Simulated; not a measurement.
Relaxed sheet of ZrSe$_{2}$ (a trial structure of the 1T type), cell area A = 12.208 Å²:

```xyz
3
Lattice="3.7546 0.0000 0.0000 -1.8773 3.2515 0.0000 0.0000 0.0000 32.0000" Properties=species:S:1:pos:R:3 pbc="T T F"
Zr    0.0000    0.0000   16.0000
Se    0.0000    2.1677   17.5938
Se    1.8773    1.0838   14.4062
```

Theory: DFT PBE+D3(BJ), scalar-relativistic, plane waves, PAW. Plane waves to 420 eV, a k mesh through Γ of 12×12×1 on the computed 3-atom cell and Gaussian smearing (0.02 eV); no spin polarisation. The sheet is isolated along c (Coulomb cut-off).

Under strain along x with y held, atoms relaxed, stress positive in compression; ΔE is the free energy at this smearing, of which the stress is the derivative:

| strain (%) | σxx (N/m) | σyy (N/m) | ΔE (meV/cell) | thickness (Å) |
| --- | --- | --- | --- | --- |
| -2 | 1.429 | 0.258 | 10.69 | 3.222 |
| +2 | -1.285 | -0.257 | 9.90 | 3.154 |

(1) Which in-plane elastic constants follow from the stresses?

(2) Do the energies agree?

(3) The unstrained thickness between the outer atoms is 3.188 Å. How does it respond?

Results:

(1) Central differences over Δε = 0.04 give C11 = 67.8 N/m from the stress along the strain and C12 = 12.9 N/m from the stress across it. The sheet is hexagonal, so C22 = C11: Poisson's ratio is C12/C11 = 0.19, Young's modulus (C11² − C12²)/C11 = 65 N/m and the shear modulus (C11 − C12)/2 = 27.5 N/m.

(2) The second difference [ΔE(−ε) + ΔE(+ε)]/(A·ε²) = (10.69 + 9.90) meV/(12.208 Å² × 0.0004) × 16.02 N/m per eV/Å² = 67.5 N/m should equal C11 = 67.8 N/m; they differ by 0.4 %, so the two routes agree. The stress in compression and in tension differ in size because of the third-order constants.

(3) d ln t/dε = (3.154 − 3.222)/(3.188 × 0.04) = -0.53: the sheet thins as it is stretched, as its bonds turn towards the plane.

Wall-clock times with 3 atoms in the input, where recorded: PBE+D3(BJ) cell relaxation, 2.4 min; PBE+D3(BJ) relaxation (3 runs), 2.6 to 3.7 min each. They ran on one thread (processor not recorded). Each time covers all that its run computed. The program was a development build.
